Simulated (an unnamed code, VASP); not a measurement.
**B31P33 (P_B) in two plane-wave programs**

One calculation is typed for both programs; each brings its own data sets. How far apart do they land? The cell is taken from a series of runs on this material, whose earlier steps may have relaxed, scaled, displaced or heated it; both programs get it as it stands.

Method: plane waves, with VASP 6.6.1 beside it; LDA, in the unnamed code.

## Step 1: Set-up

The cell holds 64 atoms: 31 B and 33 P. Cell: a = 8.982 Å, b = 8.982 Å, c = 8.982 Å, α = 90.0°, β = 90.0°, γ = 90.0°. It derives from BP (BP (F-43m)). Nearest the centre at fractional (0.500, 0.500, 0.500): P60 at 0.00 Å, P53 at 2.20 Å, P46 at 2.20 Å, P56 at 2.21 Å, P35 at 2.21 Å, B30 at 3.21 Å, B22 at 3.21 Å, B29 at 3.21 Å.

Structure file:

```xyz
64
Lattice="8.9816 0.0000 0.0000 0.0000 0.0000 -8.9816 0.0000 8.9816 0.0000" Properties=species:S:1:pos:R:3 pbc="T T T"
B     8.9806    8.9788   -0.0003
B     8.9799    2.2434   -2.2465
B     2.2453    2.2434   -8.9812
B     2.2453    8.9781   -2.2465
B     8.9807    4.4879   -0.0002
B     8.9813    6.7325   -2.2465
B     2.2453    6.7325   -0.0009
B     2.2196    4.4974   -2.2208
B     8.9807    8.9787   -4.4910
B     8.9814    2.2434   -6.7356
B     2.2196    2.2177   -4.5006
B     2.2453    8.9794   -6.7357
B     8.9807    4.4879   -4.4911
B     8.9799    6.7326   -6.7356
B     2.2196    6.7582   -4.4815
B     2.2197    4.4783   -6.7613
B     4.4899    8.9787   -0.0003
B     4.4994    2.2176   -2.2208
B     6.7344    2.2434   -0.0010
B     6.7344    8.9794   -2.2466
B     4.4899    4.4879   -0.0003
B     4.4804    6.7582   -2.2207
B     6.7344    6.7325   -8.9812
B     6.7601    4.4784   -2.2208
B     4.4899    8.9787   -4.4911
B     4.4803    2.2177   -6.7613
B     6.7601    2.2177   -4.4816
B     6.7344    8.9781   -6.7356
B     4.4994    6.7581   -6.7613
B     6.7601    6.7582   -4.5006
B     6.7602    4.4975   -6.7614
P     1.1148    3.3613   -1.1160
P     1.1148    1.1129   -3.3643
P     3.3632    1.1129   -1.1160
P     3.2171    3.2150   -3.2182
P     1.1252    7.8526   -1.1265
P     1.1226    5.6143   -3.3647
P     3.3634    5.6143   -1.1237
P     3.3634    7.8552   -3.3646
P     1.1226    3.3615   -5.6175
P     1.1253    1.1233   -7.8557
P     3.3635    1.1206   -5.6175
P     3.3635    3.3615   -7.8584
P     1.1148    7.8631   -5.6177
P     1.1148    5.6146   -7.8660
P     3.2171    5.7608   -5.7638
P     3.3633    7.8630   -7.8661
P     5.6163    3.3615   -1.1238
P     5.6163    1.1207   -3.3647
P     7.8544    1.1233   -1.1265
P     7.8571    3.3615   -3.3647
P     5.6165    7.8630   -1.1161
P     5.7626    5.7608   -3.2182
P     7.8649    5.6146   -1.1160
P     7.8649    7.8630   -3.3644
P     5.7629    3.2150   -5.7641
P     5.6166    1.1129   -7.8661
P     7.8649    1.1129   -5.6177
P     7.8649    3.3612   -7.8661
P     4.4899    4.4878   -4.4911
P     5.6163    7.8552   -5.6175
P     5.6163    5.6143   -7.8584
P     7.8572    5.6143   -5.6175
P     7.8545    7.8526   -7.8557
```

## Step 2: unnamed code: single point, LDA

The unnamed code runs on its default PAW (the set named soft_2) files.

With cell and atoms fixed, the geometry can't cause a difference; cores, projectors, grids and the points listed under the comparison can.

input.yaml reads:

```yaml
crystal:
  lattice:
    - [8.98158614, 0.0, 0.0]
    - [0.0, 0.0, -8.98158614]
    - [0.0, 8.98158614, 0.0]
  atoms:
    - { symbol: B_b, position: [-0.00010607751, 3.194415e-05, -0.00031355827] }
    - { symbol: B, position: [-0.00018480509, 0.2501230477, 0.24978145524] }
    - { symbol: B, position: [0.24998831589, -4.65001e-05, 0.24978019969] }
    - { symbol: B, position: [0.24999036579, 0.25012028483, -0.00039126192] }
    - { symbol: P, position: [0.12412047306, 0.12425695908, 0.37424451806] }
    - { symbol: P, position: [0.12412417676, 0.37458093476, 0.12391361642] }
    - { symbol: P, position: [0.37445597457, 0.12425470664, 0.12391131585] }
    - { symbol: P, position: [0.35818452222, 0.35830958335, 0.3579573361] }
    - { symbol: B, position: [-0.00010325093, 2.697903e-05, 0.49967969203] }
    - { symbol: B, position: [-2.888242e-05, 0.25012367449, 0.7495847257] }
    - { symbol: B, position: [0.24998424529, 9.876748e-05, 0.74958890155] }
    - { symbol: B, position: [0.24713105051, 0.24726397832, 0.50073601704] }
    - { symbol: P, position: [0.12528382076, 0.12541812739, 0.87429742839] }
    - { symbol: P, position: [0.12498435239, 0.37461882196, 0.62509028021] }
    - { symbol: P, position: [0.37447509752, 0.12511348506, 0.62509497456] }
    - { symbol: P, position: [0.37447959072, 0.37461627353, 0.87459245098] }
    - { symbol: B, position: [-9.976894e-05, 0.50002465664, -0.00031595745] }
    - { symbol: B, position: [-2.045997e-05, 0.74993346428, 0.24977263256] }
    - { symbol: B, position: [0.24713077851, 0.50109310324, 0.24691415441] }
    - { symbol: B, position: [0.24999416955, 0.7499425048, -0.00024499619] }
    - { symbol: P, position: [0.12499075926, 0.62544225412, 0.37426775943] }
    - { symbol: P_a, position: [0.12528767717, 0.87464265434, 0.12506679131] }
    - { symbol: P, position: [0.37448393499, 0.62544931569, 0.12477079622] }
    - { symbol: P, position: [0.37448604706, 0.87494181802, 0.37426417585] }
    - { symbol: B, position: [-0.00010348781, 0.50003370665, 0.49967675789] }
    - { symbol: B, position: [-0.00018233476, 0.74993136972, 0.74959530388] }
    - { symbol: B, position: [0.24712411843, 0.49896827766, 0.75245215137] }
    - { symbol: B, position: [0.24713373691, 0.75279186605, 0.49861374705] }
    - { symbol: P, position: [0.12411825703, 0.62546974555, 0.87546624244] }
    - { symbol: P, position: [0.12411641037, 0.87579716978, 0.62512398342] }
    - { symbol: P, position: [0.35818900779, 0.64173013527, 0.64140141754] }
    - { symbol: P, position: [0.37446553218, 0.87580717202, 0.87545585626] }
    - { symbol: B, position: [0.49990354432, 3.225672e-05, -0.00031767535] }
    - { symbol: B, position: [0.50095825209, 0.24726328133, 0.24690978064] }
    - { symbol: B, position: [0.74980016124, 0.00011330138, 0.24977685899] }
    - { symbol: B, position: [0.74980552766, 0.25013272329, -0.00024200645] }
    - { symbol: P, position: [0.62530727069, 0.12512685893, 0.37427089349] }
    - { symbol: P, position: [0.62531285994, 0.37462156031, 0.12477239807] }
    - { symbol: P, position: [0.87450338678, 0.12542450146, 0.12506937607] }
    - { symbol: P, position: [0.87480116611, 0.37462414796, 0.37426643684] }
    - { symbol: B, position: [0.4998980355, 2.965393e-05, 0.49967806148] }
    - { symbol: B, position: [0.49883735732, 0.24725365858, 0.75245446244] }
    - { symbol: B, position: [0.74980115511, -4.198358e-05, 0.74959120494] }
    - { symbol: B, position: [0.75266407346, 0.24726588925, 0.49862338508] }
    - { symbol: P, position: [0.62534030989, 0.12426354455, 0.87545965129] }
    - { symbol: P_d, position: [0.64160345976, 0.35830822482, 0.64140082623] }
    - { symbol: P, position: [0.87566613717, 0.12425685341, 0.62512205517] }
    - { symbol: P, position: [0.87566983118, 0.37459065574, 0.87545245497] }
    - { symbol: B_g, position: [0.49989897451, 0.50003321393, -0.00031875495] }
    - { symbol: B, position: [0.49883345321, 0.75279800561, 0.24691809862] }
    - { symbol: B, position: [0.75266031849, 0.49897641781, 0.24691765698] }
    - { symbol: B, position: [0.74980538334, 0.74993429074, -0.00039294889] }
    - { symbol: P, position: [0.64163699645, 0.64177090023, 0.35794989978] }
    - { symbol: P, position: [0.62534186211, 0.87580093847, 0.12391300545] }
    - { symbol: P, position: [0.87567150783, 0.62546683705, 0.12391007949] }
    - { symbol: P, position: [0.87567437643, 0.87580550211, 0.37423020247] }
    - { symbol: P_c, position: [0.49990211237, 0.50003666187, 0.49966986145] }
    - { symbol: B, position: [0.50096153482, 0.75279458646, 0.75244287842] }
    - { symbol: B_e, position: [0.75265851489, 0.50109059904, 0.75244633799] }
    - { symbol: B, position: [0.75267561474, 0.75280909941, 0.50074181542] }
    - { symbol: P_f, position: [0.62530974373, 0.62544670908, 0.87459006045] }
    - { symbol: P, position: [0.62531445875, 0.87494351694, 0.62509432737] }
    - { symbol: P, position: [0.87480797862, 0.62544547691, 0.62509325372] }
    - { symbol: P, position: [0.87450883857, 0.87464435803, 0.87429644755] }
basis:
  ecutwfc: 420
  xc_grid: 2
hamiltonian:
  xc: lda
kpoints:
  mp_grid: { grid: [1, 1, 1] }
scf:
  occupations: { method: fermi_dirac, width: 0.01 }
  max_iter: 100
output:
  forces: true
  eigenvalues: true
  core_levels:
    shells:
      P_a: "2p"
      B_b: "1s"
      P_c: "2p"
      P_d: "2p"
      B_e: "1s"
      P_f: "2p"
      B_g: "1s"
    eps_inf: 9.31
```

Run with:

```
$ dft run input.yaml --threads 4 --pin off --max-ram 9420MiB --backend cpu --events-out ev --progress --plain --runs-dir out
```

Numbers of over 12 decimals in the logs are rounded to 6 here.

What it wrote:

```text
Engine: dft, aarch64-unknown-linux-gnu
Pseudopotentials: kind: paw
Pseudopotential: B, paw, valence charge 3, recommended cutoff 420 eV (normal), B.paw
Pseudopotential: P, paw, valence charge 5, recommended cutoff 420 eV (normal), P.paw
Functional definition: SPW92
  exchange = slater_x
  correlation = pw_c
Crystal: 64 atoms, lattice volume = 724.535 Å³
Basis set: ecut = 420 eV, 14147 PW (Γ), exchange–correlation on 128×128×128 points (8 copies of the dense FFT grid, shifted against one another)
Bands: 193, of which v1, the nominal top of the filled ones, is band 129 counted from 1 (128 counted from 0)
Symmetry: 1 space group operations
Space group: P1 (ITA 1), of the structure as read, at distance tolerance 9.0e-5 Å
k-points: 1
Non-local potential: B, projectors of the file, l = 0: 2, l = 1: 2, l = 2: 1
Non-local potential: P, projectors of the file, l = 0: 2, l = 1: 2, l = 2: 2
PAW form: soft (Blöchl's): semilocal exchange-correlation on the pseudo side does not see the compensation charge
PAW frozen core: B, regenerated for the run's functional, and the local potential with it (the file was generated under x = pbe(κ = 0.804, μ = 0.219515), c = pbe(β = 0.066725))
PAW frozen core: P, regenerated for the run's functional, and the local potential with it (the file was generated under x = pbe(κ = 0.804, μ = 0.219515), c = pbe(β = 0.066725))
PAW one-centre angular grid: B, 110 points (default); XC on 64 Gauss nodes
PAW one-centre angular grid: P, 110 points (default); XC on 64 Gauss nodes
Initial density: superposition of atomic densities (neutral atoms: chi_scale 0, normalization atom), corrected by the library's trained network
Initial wavefunctions: pseudopotential atomic-orbital guess
Functional: x = slater, c = lda
SCF iter   1: F=—  HF=-28618.967336 eV  |F-HF|=—  |Δ(HF+E_count)|=         —  Δρ=6.52e-3  dr2=3.93e-1  ethr=1.77e-3  ⟨swp⟩=9.0  Hψ=1019  notcnv=0  defer=33
preconditioner: auto → Resta (q_TF=auto, 2.297 Å⁻¹)  ε∞=5.2  [insulator: Δε(μ)=0.751 eV  Ē_g=10.825 eV  σ=0.010 eV  W_gap=1.00  n_scr=146 (ndim 8)  ℏωp=22.2 eV  f_vac=0.000  D(μ)=0.00/eV (n_scr^D=0)  ε∞_Penn≈5.2]
SCF iter   2: F=—  HF=-28618.857238 eV  |F-HF|=—  |Δ(HF+E_count)|=   1.10e-1  Δρ=3.42e-3  dr2=1.01e-1  ethr=1.52e-4  ⟨swp⟩=2.0  Hψ=266  notcnv=0  defer=59
SCF iter   3: F=—  HF=-28618.821672 eV  |F-HF|=—  |Δ(HF+E_count)|=   3.56e-2  Δρ=5.38e-4  dr2=2.52e-3  ethr=3.90e-5  ⟨swp⟩=2.0  Hψ=267  notcnv=0  defer=59
SCF iter   4: F=—  HF=-28618.821140 eV  |F-HF|=—  |Δ(HF+E_count)|=   5.32e-4  Δρ=1.41e-4  dr2=1.65e-4  ethr=9.78e-7  ⟨swp⟩=3.0  Hψ=237  notcnv=0  defer=59
SCF iter   5: F=—  HF=-28618.821147 eV  |F-HF|=—  |Δ(HF+E_count)|=   7.14e-6  Δρ=3.00e-5  dr2=1.25e-5  ethr=6.39e-8  ⟨swp⟩=2.0  Hψ=218  notcnv=0  defer=59
SCF iter   6: F=—  HF=-28618.821853 eV  |F-HF|=—  |Δ(HF+E_count)|=   7.05e-4  Δρ=8.22e-6  dr2=9.21e-7  ethr=4.85e-9  ⟨swp⟩=3.0  Hψ=240  notcnv=0  defer=59
SCF iter   7: F=-28618.821853 eV  HF=-28618.821853 eV  |F-HF|=1.29e-8  |Δ(HF+E_count)|=   8.91e-8  Δρ=1.90e-6  dr2=2.97e-8  ethr=3.88e-11  ⟨swp⟩=23.0  Hψ=1383  notcnv=0
SCF 1 converged in 7 iterations: F = -28618.821853 eV  dr2 = 2.97e-8
  greatest PAW one-centre occupation: 0.810 electrons in one spin orbital (limit 2), on the P atom at site 56 (counted from 0), in its partial waves of l = 0
── core hole 1/7: 1s of B_b 0 ──
── 1s of B_b 0: 174.868 eV over the cell without the hole, in 11 iterations ──
── core hole 2/7: 2p of P_a 21 ──
── 2p of P_a 21: 119.403 eV over the cell without the hole, in 10 iterations ──
── core hole 3/7: 2p of P_d 45 ──
── 2p of P_d 45: 119.594 eV over the cell without the hole, in 10 iterations ──
── core hole 4/7: 1s of B_g 48 ──
── 1s of B_g 48: 174.865 eV over the cell without the hole, in 11 iterations ──
── core hole 5/7: 2p of P_c 56 ──
── 2p of P_c 56: 119.763 eV over the cell without the hole, in 10 iterations ──
── core hole 6/7: 1s of B_e 58 ──
── 1s of B_e 58: 175.078 eV over the cell without the hole, in 11 iterations ──
── core hole 7/7: 2p of P_f 60 ──
── 2p of P_f 60: 119.472 eV over the cell without the hole, in 10 iterations ──
SCF converged after 7 iterations
Free energy (F): -28618.821853 eV
Harris-Foulkes:  -28618.821853 eV  (|F-HF|=1.29e-8)
Internal energy: -28618.821853 eV  (E = F + TS)
E sigma→0 (E₀):  -28618.821853 eV
Fermi energy:    10.541207 eV
--- Per-component energies (eV) ---
  E_band       = 794.424276
  E_kinetic    = 4021.822394
  E_local      = -2192.679558  (includes V_loc(G=0)·N_el)
  E_nonlocal   = 1529.721405
  E_hartree    = 543.133124
  E_xc         = -3077.578918
  E_vxc        = -3275.510408  (∫ρ·V_xc dr)
  E_paw        = -20077.464599  (= ΣΔE_a)
  E_vpaw       = -375.194684  (= ΣTr[D̂ρ^β])
  E_aug_tail   = -0.000010  (compensation charges beyond the density's cutoff)
  E_ewald      = -9371.069153
  E_core_change = 5.293462  (= ΣΔE_core)
  E_smearing   = -0.000000  (= −TS)
  E_closure    = 0.000000  (closes the sum)
  Σ components = -28618.821853   (vs F -28618.821853, Δ=0.00e0)
--- Forces (eV/Å), atoms counted from 1 ---
  atom   1  B_b     0.00013495    -0.00031083    -0.00021059
  atom   2  B       0.00001535    -0.00033914    -0.00026089
  atom   3  B       0.00011967    -0.00061327    -0.00018118
  atom   4  B       0.00029534     0.00005907    -0.00024798
  atom   5  P       0.00034063    -0.00034718    -0.00001534
  atom   6  P       0.00003149    -0.00013100    -0.00061160
  atom   7  P      -0.00022492    -0.00039116     0.00017389
  atom   8  P      -0.00130329     0.00050204    -0.00057668
  atom   9  B      -0.00032354     0.00039699    -0.00034794
  atom  10  B       0.00018170     0.00014626     0.00001576
  atom  11  B       0.00040914     0.00009919    -0.00041929
  atom  12  B       0.00017596     0.00057282    -0.00034033
  atom  13  P      -0.00055228    -0.00036726     0.00050086
  atom  14  P       0.00015880     0.00029207     0.00043370
  atom  15  P       0.00082210     0.00026933    -0.00031005
  atom  16  P       0.00045713     0.00034108     0.00052963
  atom  17  B      -0.00061254     0.00043599     0.00018110
  atom  18  B      -0.00038584    -0.00020957    -0.00001922
  atom  19  B       0.00023422    -0.00034152     0.00071594
  atom  20  B       0.00021179     0.00032401     0.00042446
  atom  21  P      -0.00010222    -0.00042878    -0.00022530
  atom  22  P_a    -0.00044347     0.00029984    -0.00048520
  atom  23  P      -0.00022614     0.00014036     0.00069838
  atom  24  P      -0.00060281     0.00093345     0.00046544
  atom  25  B      -0.00003100     0.00046040     0.00008795
  atom  26  B      -0.00006913    -0.00046906    -0.00021749
[...]
atom  46  P_d     0.00056774    -0.00006261    -0.00075884
[...]
atom  49  B_g    -0.00061504    -0.00016594     0.00002455
[...]
atom  54  P      -0.00035283    -0.00042378    -0.00036470
  atom  55  P       0.00027738    -0.00031396    -0.00054305
  atom  56  P       0.00019125     0.00055904    -0.00038470
  atom  57  P_c     0.00113710     0.00005776     0.00066723
  atom  58  B      -0.00012127     0.00040726    -0.00024469
  atom  59  B_e     0.00008044    -0.00031646     0.00001691
  atom  60  B      -0.00044558    -0.00032160     0.00047058
  atom  61  P_f     0.00061337     0.00005472     0.00018610
  atom  62  P      -0.00028105    -0.00009082     0.00011441
  atom  63  P      -0.00037808     0.00055468     0.00030442
  atom  64  P      -0.00002870     0.00018757    -0.00009688
  max |Σ_I F_I| component: 3.80e-6 eV/Å
--- Band table (eV) ---
  k-point 0: bands = [... 125 lower, 9.6262, 9.6262, 9.6262, 10.2212, 10.8723, 10.8725, 10.8726, 10.9044, ... 60 higher]
--- Core levels from the valence top (the input states a gap; a hole's nearest image at 9.0 Å) ---
  the holes have spin, beside a run without
  atom         alike  shell      binding/eV   shift/eV difference/eV images/eV   SCF
  B_b 0            1     1s         185.305     +0.000       174.868    +0.244    11
  P_a 21           1     2p         129.866     +0.000       119.403    +0.244    10
  P_d 45           1     2p         130.020     +0.154       119.594    +0.244    10
  B_g 48           1     1s         185.305     +0.000       174.865    +0.244    11
  P_c 56           1     2p         130.175     +0.308       119.763    +0.244    10
  B_e 58           1     1s         185.513     +0.208       175.078    +0.244    11
  P_f 60           1     2p         129.932     +0.065       119.472    +0.244    10
  the dataset of B_b with a 1s hole: scattering error 0.000 eV (0.000 eV in the local channel); free atom: scalar-relativistic, large and small components
  the dataset of P_a with a 2p hole: scattering error 0.002 eV (0.000 eV in the local channel); free atom: scalar-relativistic, large and small components
  the two lines of P_a's 2p: 2p1/2 +0.581 eV and 2p3/2 -0.291 eV off its levels, 1 : 2 in strength
  the dataset of P_d with a 2p hole: scattering error 0.002 eV (0.000 eV in the local channel); free atom: scalar-relativistic, large and small components
  the two lines of P_d's 2p: 2p1/2 +0.581 eV and 2p3/2 -0.291 eV off its levels, 1 : 2 in strength
  the dataset of B_g with a 1s hole: scattering error 0.000 eV (0.000 eV in the local channel); free atom: scalar-relativistic, large and small components
  the dataset of P_c with a 2p hole: scattering error 0.002 eV (0.000 eV in the local channel); free atom: scalar-relativistic, large and small components
  the two lines of P_c's 2p: 2p1/2 +0.581 eV and 2p3/2 -0.291 eV off its levels, 1 : 2 in strength
  the dataset of B_e with a 1s hole: scattering error 0.000 eV (0.000 eV in the local channel); free atom: scalar-relativistic, large and small components
  the dataset of P_f with a 2p hole: scattering error 0.002 eV (0.000 eV in the local channel); free atom: scalar-relativistic, large and small components
  the two lines of P_f's 2p: 2p1/2 +0.581 eV and 2p3/2 -0.291 eV off its levels, 1 : 2 in strength
  B_b 0 1s: no_plateau
  the highest filled level without a hole stands at 10.2212 eV, at the point (0.0000, 0.0000, 0.0000)
  B_b 0 1s: the alignment adds -0.0280 eV (standard deviation 0.0388 over 35 far atoms)
  P_a 21 2p: the alignment adds -0.0021 eV (standard deviation 0.0424 over 35 far atoms)
  P_d 45 2p: the alignment adds -0.0402 eV (standard deviation 0.0212 over 32 far atoms)
  B_g 48 1s: the alignment adds -0.0255 eV (standard deviation 0.0323 over 35 far atoms)
  P_c 56 2p: the alignment adds -0.0543 eV (standard deviation 0.0341 over 35 far atoms)
  B_e 58 1s: the alignment adds -0.0308 eV (standard deviation 0.0391 over 33 far atoms)
  P_f 60 2p: the alignment adds -0.0058 eV (standard deviation 0.0390 over 34 far atoms)
  a level is its difference with the images' term at an eps_inf of 9.31, the alignment and the highest filled level
```

It took 2.3 min on 4 threads of Arm Neoverse N1, shared host; peak memory 1.1 GiB.

(Part 1 of 2 ends here.)

[Lines on the potential files, build, host, timing and source positions are cut from VASP's logs without a mark.]

[Logs are printed without paths, hosts, clocks, repeated set-up lines and the standing remarks that a program may print on its own settings, such as how far it seeks lower states.]

[Hosts, paths, dates, database ids (printed as entryN), source tags and the programs' standing remarks are cut or masked in the printed files.]

[VASP runs that did not converge can be left out without a line of their own.]
